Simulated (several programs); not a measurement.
## Many methods on one cell: BeTe (wurtzite)

BeTe (wurtzite), relaxed with r2SCAN in the unnamed code, was computed with several methods. Space group P6_3mc (No. 186), hexagonal; conventional cell a = 3.987 Å, c = 6.581 Å, 22.65 Å³ an atom. Around Be lie 4 Te at 2.45–2.46 Å; around Te lie 4 Be at 2.45–2.46 Å. The cell comes from a prototype generator: it can be a known phase or a hypothetical one. Spin polarisation is off.

```
CELL_PARAMETERS angstrom
3.98661 0.00000 0.00000
-1.99331 3.45251 0.00000
0.00000 0.00000 6.58123
ATOMIC_POSITIONS crystal
Be 0.33333 0.66667 0.00073
Be 0.66667 0.33333 0.50073
Te 0.33333 0.66667 0.37427
Te 0.66667 0.33333 0.87427
```

Gaps and times are for a single point on this cell; volume and bulk modulus come from each method's own relaxation or energy curve at fixed shape, which is too stiff where a cell has free coordinates or axes. Times are rough, from shared hosts (Arm Neoverse V1; Intel Xeon Platinum 8259CL CPU @ 2.50GHz; NVIDIA H100 80GB HBM3), and each method has its own mesh and cell size. A double dagger marks a value from a curve with shape and coordinates held. A star marks a curve whose lowest point is an end point. PM6 (MOPAC), PM7 (MOPAC), GFN1-xTB (tblite), GFN2-xTB (tblite) treat a cluster of cells at its zone centre, which samples few k points: where these miss a band edge, the gap comes out too large for that reason alone. Gaps from k meshes are read at a limited set of points (mesh, symmetry points, PBE's band edges), so each method's own least gap may be somewhat smaller. xTB and the PM methods were fitted mostly to molecules, and can miss a solid's gap by electronvolts. Minimal bases can be far off for gaps. Times of the plane-wave ladder aren't listed, since it ran on unlike processors and cards. GLLB-SC's gap includes the derivative discontinuity. G0W0 is at finite bands, cutoff and mesh. d marks a direct gap, i an indirect one (no mark: not told apart), a dash a value that wasn't computed or didn't pass its checks.

```csv
method,kind,gap (eV),own volume (Å³/atom),bulk modulus (GPa),atoms computed,processor time
PM6 (MOPAC),semi-empirical,7.23,–,–,cluster,–
light PBE (260 eV and a coarse mesh),light plane-wave,2.23 i,–,–,4,2.5 s
PM7 (MOPAC),semi-empirical,11.57,22.01‡,168‡,cluster,–
GFN1-xTB (tblite),tight binding,4.16,21.59‡,88‡,cluster,–
PBE/single zeta (GPAW),small basis,2.49 d,–,–,4,–
GFN2-xTB (tblite),tight binding,4.88,25.11*‡,55*‡,cluster,–
PBE/SZV (CP2K),small basis,3.16 d,–,–,4,–
PBE/DZVP (CP2K),small basis,2.35 i,–,–,4,–
PBE,semilocal,2.24 i,22.69,56‡,4,–
GLLB-SC (GPAW),model potential,3.43,–,–,4,–
r2SCAN,semilocal,2.57 i,22.65,59‡,4,–
G0W0@r2SCAN (260 eV screening cutoff),many-body,3.36,–,–,4,–
G0W0@PBE (210 eV screening cutoff),many-body,3.15,–,–,4,–
```

Against r2SCAN (2.57 eV) and with closed or daggered gaps left aside, the nearest gap at the points sampled is that of PBE/single zeta (GPAW) (-0.08 eV) and the farthest that of PM7 (MOPAC) (+9.00 eV). r2SCAN is only a yardstick of convenience: semilocal gaps usually lie below measured ones, which GLLB-SC and hybrids aim to mend.

Volumes against r2SCAN's: PBE +0.2 %.

Spin-orbit coupling is left out, which matters wherever the heavy atoms make up the band edges.
